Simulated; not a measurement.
Molecular dynamics on a 1×1×1 supercell (4 atoms) of Cd2TeSe (ordering on zincblende), relaxed with r2SCAN. Forces come from PBE in a plane-wave code: Langevin thermostat and barostat (NPT), 2200 K, steps of 1.5 fs. Classical nuclei, no spin polarisation; a few dozen steps show the first response, not equilibrium. The structure comes from a prototype and may be hypothetical.

```yaml
crystal:
  lattice:
    - [2.2453169391, 1.2963343392, 7.330052548]
    - [-2.2453169391, 1.2963343392, 7.330052548]
    - [0.0, -2.5926686784, 7.3300525481]
  atoms:
    - { symbol: Se, position: [-0.0009298827, -0.0009298827, -0.0009298827] }
    - { symbol: Te, position: [0.5010622532, 0.5010622532, 0.5010622532] }
    - { symbol: Cd, position: [0.6301314976, 0.6301314976, 0.6301314976] }
    - { symbol: Cd, position: [0.1197361318, 0.1197361318, 0.1197361318] }
kpoints:
  mp_grid: { grid: [4, 4, 4] }
hamiltonian:
  xc: pbe
scf:
  occupations: { method: fermi_dirac, width: 0.19 }
md:
  ensemble: npt_langevin
  temperature: 2200
  timestep: 1.5
  n_steps: 30
  initial_velocities: maxwell_boltzmann
  seed: 9186
```

Command: `dft run input.yaml --threads 4 --pin off --max-ram 3686MiB --backend cpu --events-out ev --progress --plain --runs-dir out`. Wall time 4.1 min on 4 threads of Intel(R) Xeon(R) Processor @ 2.50GHz (Skylake/Cascade Lake), with other jobs on the host, load about 0.9 per core; peak host memory 0.7 GiB.

```
step  t (fs)  T (K)  free energy F from step 0 (meV/atom)  kinetic energy (meV/atom)  pressure (GPa)  volume (Å³/atom)  largest force (eV/Å)
   0       0   1650                                   0.0                      213.3            2.06             32.00                  0.04
   1     1.5   2274                                   0.3                      294.0            2.31             32.01                  0.12
   2       3   2575                                   1.4                      332.9            2.41             32.03                  0.22
   3     4.5   2658                                   3.4                      343.6            2.41             32.06                  0.34
   4       6   2769                                   6.3                      358.0            2.44             32.08                  0.45
   5     7.5   2812                                  10.3                      363.5            2.47             32.10                  0.56
   6       9   2566                                  15.1                      331.7            2.37             32.12                  0.67
   7    10.5   2464                                  20.9                      318.5            2.34             32.15                  0.79
   8      12   2258                                  27.5                      291.8            2.28             32.17                  0.91
   9    13.5   2820                                  35.0                      364.5            2.57             32.19                  1.02
  10      15   2843                                  43.5                      367.5            2.62             32.22                  1.13
  11    16.5   2526                                  52.4                      326.6            2.53             32.24                  1.25
  12      18   2611                                  61.8                      337.6            2.63             32.27                  1.37
  13    19.5   2206                                  71.2                      285.2            2.49             32.31                  1.47
  14      21   2125                                  80.0                      274.6            2.47             32.36                  1.56
  15    22.5   2170                                  88.9                      280.5            2.49             32.42                  1.64
  16      24   2354                                  98.4                      304.2            2.57             32.48                  1.73
  17    25.5   2808                                 108.8                      363.0            2.79             32.54                  1.83
  18      27   2641                                 119.2                      341.4            2.74             32.60                  1.91
  19    28.5   2397                                 128.0                      309.9            2.61             32.68                  1.96
  20      30   2504                                 135.3                      323.7            2.60             32.76                  1.99
  21    31.5   2561                                 142.3                      331.0            2.56             32.84                  1.99
  22      33   2582                                 149.0                      333.8            2.50             32.91                  1.99
  23    34.5   2598                                 155.1                      335.9            2.45             32.98                  1.98
  24      36   2429                                 160.7                      314.0            2.32             33.04                  1.97
  25    37.5   2651                                 165.5                      342.6            2.35             33.10                  1.93
  26      39   2814                                 169.8                      363.7            2.31             33.19                  1.87
  27    40.5   2510                                 173.9                      324.4            2.05             33.30                  1.80
  28      42   2393                                 178.0                      309.3            1.88             33.41                  1.73
  29    43.5   1960                                 181.9                      253.3            1.58             33.53                  1.67
  30      45   2154                                 185.7                      278.4            1.52             33.67                  1.61
```

The temperature goes from 1650 K to 2154 K in 45 fs. The first value is 3/4 of the setting, since velocities are drawn without the motion of the centre of mass and T is counted over all atoms.

Positions (Å) and forces (eV/Å) at step 30:
```
cell (Å): 2.284 1.318 7.455; -2.284 1.318 7.455; 0.000 -2.637 7.455
Se   0.106  -0.028  -0.426     0.424   0.759   1.126
Te  -0.066  -0.130  11.274    -0.119   1.490  -0.111
Cd   0.256   0.108  14.312    -0.538  -0.770  -0.437
Cd  -0.262   0.173   2.686     0.233  -1.480  -0.578
```
